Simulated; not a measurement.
A free-standing Janus 2H monolayer of HfSSe, relaxed with r2SCAN in a PAW code. The sheet's in-plane cell has a = 3.605 Å, b = 3.605 Å (γ = 120.0°), and its outermost atoms lie 3.21 Å apart along the normal. Hf has 3 S at 2.56 Å and 3 Se at 2.70 Å; S has 3 Hf at 2.56 Å; Se has 3 Hf at 2.70 Å.

The axes x, y and z are those of this cell:
```yaml
crystal:
  lattice:
    - [3.60462, 0.00000, 0.00000]
    - [-1.80231, 3.12169, 0.00000]
    - [0.00000, 0.00000, 31.12699]
  atoms:
    - { symbol: Hf, position: [0.33333, 0.66667, 0.29148] }
    - { symbol: S, position: [0.66667, 0.33333, 0.33959] }
    - { symbol: Se, position: [0.66667, 0.33333, 0.23634] }
```
The sheet repeats along a and b alone.

Unstrained: The PBE gap is indirect, 0.967 eV (Γ–K (0.34 of the way from Γ) to Γ–M (0.82 of the way from Γ)), below the direct gap of 1.268 eV at Γ–M (0.80 of the way from Γ). With r2SCAN the valence top lies at Γ–K (0.34 of the way from Γ) and the conduction bottom at Γ–M (0.83 of the way from Γ), 1.286 eV higher; the smallest vertical gap, at Γ–M (0.80 of the way from Γ), is 1.598 eV. HSE06 gives an indirect gap of 1.746 eV, from Γ–K (0.34 of the way from Γ) to M; the least direct gap is 2.092 eV at Γ–M (0.82 of the way from Γ). Meshes: PBE 12×12×1, r2SCAN 12×12×1, HSE06 6×6×1. Strains are changes of length per length. After each strain the atoms were relaxed again with r2SCAN within the symmetry that the strain leaves, so tilts or polar shifts that break it weren't tested; points keep the names that they have in the unstrained zone. Simulation only: spin-unpolarised, and no claim that this is the phase found in nature.

Question: Estimate what in-plane biaxial -2.5 % does to the gap.

Answer: PBE: the gap goes from 0.967 to 0.787 eV (-0.180 eV); the edges go from Γ–K (0.34) → Γ–M (0.82) to Γ → Γ–M (0.81). HSE06: the gap goes from 1.746 to 1.469 eV (-0.277 eV); the edges go from Γ–K (0.34) → M to Γ → Γ–M (0.81).

Question: Apply in-plane biaxial +1.0 %. How far does the gap move, against the unstrained cell?

Answer: PBE: the gap goes from 0.967 to 0.970 eV (+0.003 eV); the edges go from Γ–K (0.34) → Γ–M (0.82) to Γ–K (0.36) → Γ–M (0.83). HSE06: the gap goes from 1.746 to 1.758 eV (+0.012 eV); the edges go from Γ–K (0.34) → M to Γ–K (0.36) → M.

Question: Estimate what uniaxial +0.5 % along x, other directions held does to the gap.

Answer: PBE: the gap goes from 0.967 to 0.963 eV (-0.004 eV); the edges go from Γ–K (0.34) → Γ–M (0.82) to Γ–K (0.36) → Γ–M (0.83). HSE06: the gap goes from 1.746 to 1.744 eV (-0.002 eV); the edges go from Γ–K (0.34) → M to Γ–K (0.36) → M.

Question: Estimate what uniaxial -1.0 % along y, other directions held does to the gap.

Answer: PBE: the gap goes from 0.967 to 0.948 eV (-0.019 eV); the edges go from Γ–K (0.34) → Γ–M (0.82) to Γ–K (0.34) → (0.411, 0.003, 0). HSE06: the gap goes from 1.746 to 1.661 eV (-0.085 eV); the edges go from Γ–K (0.34) → M to Γ → M.

No spin-orbit coupling is included; it can move band edges with weight on the heavy atoms by tenths of an eV.

Where an edge lies off the special points, it is a point of the mesh or the k point where a search put PBE's edge or least direct gap, reused for the other functionals, whose own edges may lie a little apart.

Coordinates of k points refer to the reciprocal vectors of the primitive cell of the runs.

The meshes of the hybrids are coarse, so their gaps aren't converged to the digits shown.

Wall time of the runs with 3 atoms in the input: PBE single point (5 runs), 8.3 to 24 s each on 2 threads; r2SCAN single point, 21 s on 2 threads; HSE06 single point (5 runs), 34 to 89 s each on one NVIDIA H100 GPU, with 2 threads. They ran on 2 threads of AMD EPYC 7R13 (Zen 3), plus one NVIDIA H100 GPU for 5 of the runs. The times give a sense of scale, and aren't a controlled comparison. The hosts were shared, so the times are rough. The program was a development build.
